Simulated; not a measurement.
**Relaxing germanium (omega (AlB2-type))**

All numbers below come from an electronic-structure code, DFT, LDA (PW92), plane waves (420 eV) with PAW, scalar-relativistic. (PAW data from PBE, frozen cores regenerated.)

k-point mesh 8×8×11, Fermi-Dirac smearing 0.1 eV, no spin polarisation. Cell and atoms relax.

Starting structure:

```
Ge
1.0
     4.77273    0.00000    0.00000
    -2.38636    4.13331    0.00000
     0.00000    0.00000    2.92568
Ge
3
Cartesian
  0.0000 0.0000 0.0000
  0.0000 2.7555 1.4628
  2.3864 1.3778 1.4628
```

What cell does the relaxation end in?

P6/mmm with a = 4.795 Å, c = 2.709 Å (c/a = 0.565); 17.98 Å³ per atom against 19.24 at the start (-6.5 %).

How much energy does the relaxation gain?

37.0 meV per atom.

Run time: the run behind this (3 atoms in its input) needed 15 s of wall time on 2 threads of Arm Neoverse V1. The host was shared, and the program was a development build.
